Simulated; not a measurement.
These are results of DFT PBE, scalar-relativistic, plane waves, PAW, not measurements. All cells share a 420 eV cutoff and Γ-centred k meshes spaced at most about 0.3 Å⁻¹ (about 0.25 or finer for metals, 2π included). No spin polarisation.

Temperature and zero-point effects are left out.

Two relaxed structures of Sn2GeTe4:

A.

Space group R-3m:H (No. 166). a = 4.265 Å, b = 4.265 Å, c = 41.876 Å, α = 90.00°, β = 90.00°, γ = 120.00°
```csv
atom,site,symmetry,x,y,z
Sn,6c,3m,0.3333,0.6667,0.0899
Ge,3a,-3m,0.0000,0.0000,0.0000
Te,6c,3m,0.0000,0.0000,0.1300
Te,6c,3m,0.6667,0.3333,0.0402
```

B.

Space group I-42m (No. 121). a = 7.567 Å, b = 7.567 Å, c = 8.523 Å, α = 90.00°, β = 90.00°, γ = 90.00°
```json
{"atom": "Sn", "site": "4c", "symmetry": "222.", "x": "0.5000", "y": "0.0000", "z": "0.0000"}
{"atom": "Ge", "site": "2a", "symmetry": "-42m", "x": "0.0000", "y": "0.0000", "z": "0.0000"}
{"atom": "Te", "site": "8i", "symmetry": "..m", "x": "0.2053", "y": "0.2053", "z": "0.1794"}
```

**Question.** Which would you expect to be lower, and how large is the difference?

**Answer.** A is lower, by 89 meV/atom. A has space group R-3m (No. 166), 31.4 Å³/atom and no gap on its mesh; B has space group I-42m (No. 121), 34.9 Å³/atom and no gap. Counting Ge or Te atoms around Sn (for each partner element, those within 1.25 times its shortest distance or 1.15 times the sum of covalent radii, where it is the nearest in units of that sum or under 1.3; a plus sign parts groups by distance over the sum of covalent radii), A has Sn 6 and B has Sn 4+4. In A, Sn has 3 Te at 2.98 Å and 3 Te at 3.22 Å; Ge has 6 Te at 2.98 Å; Te on its first site has 3 Sn at 2.98 Å; 1 more site not described. In B, Sn is surrounded by 4 Te at 3.12 Å, 2 Ge at 3.78 Å and 4 Te at 3.85 Å; Ge has 4 Te at 2.68 Å; around Te lie 1 Ge at 2.68 Å and 2 Sn at 3.12 Å. Both come from invented guesses.

Weakly bound directions are ill-defined at this level, which has no dispersion term (R-3m, I-42m), and this can change margins and order among such cells. These runs have no spin–orbit coupling, which can matter for Te. The zero gap of I-42m may come from the functional, which often closes small gaps. Cells relaxed within their symmetry can be saddle points.
